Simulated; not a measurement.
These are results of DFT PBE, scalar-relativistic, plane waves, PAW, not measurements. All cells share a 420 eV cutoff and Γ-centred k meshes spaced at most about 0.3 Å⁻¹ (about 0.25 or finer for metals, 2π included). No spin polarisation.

Temperature and zero-point effects are left out.

Question: Order these relaxed structures of GaW by energy, lowest first, with the energy over the lowest of them.
A. Space group P6_3/mmc (No. 194), hexagonal, a = 2.872 Å, c = 8.782 Å. Ga has 6 W at 2.75 Å and 6 Ga at 2.87 Å; W is surrounded by 6 Ga at 2.75 Å and 6 W at 2.87 Å.
B. Space group Pm-3m (No. 221), cubic, a = 3.127 Å. Ga has 8 W at 2.71 Å and 6 Ga at 3.13 Å; W has 8 Ga at 2.71 Å and 6 W at 3.13 Å.
C. Space group P4/mmm (No. 123), tetragonal, a = 3.328 Å, c = 2.788 Å. Ga is surrounded by 8 W at 2.74 Å, 2 Ga at 2.79 Å and 4 Ga at 3.33 Å; around W lie 8 Ga at 2.74 Å, 2 W at 2.79 Å and 4 W at 3.33 Å.

Answer: A (0 meV/atom), C (269 meV/atom), B (311 meV/atom). Forms: A P6_3/mmc; C tetragonally distorted caesium chloride type, P4/mmm; B caesium chloride type, Pm-3m. Counting all near atoms (those within 1.25 times the shortest distance at each site; a plus sign parts nearer from farther groups): A has Ga 12, W 12; C has Ga 10+4, W 10+4; B has Ga 8+6, W 8+6. Origin: A and B, invented; C, invented, then shaken at random and relaxed again. Shaken at random and relaxed again, B falls into C, 42 meV/atom lower, so it is a saddle point or a shallow minimum. Even the lowest of the cells shown lies +0.16 eV/atom against the elements.

These runs have no spin–orbit coupling, which can matter for W. Cells without such a test can be saddle points. Some types were kept out of the candidates beforehand, so the set may lack a known form.
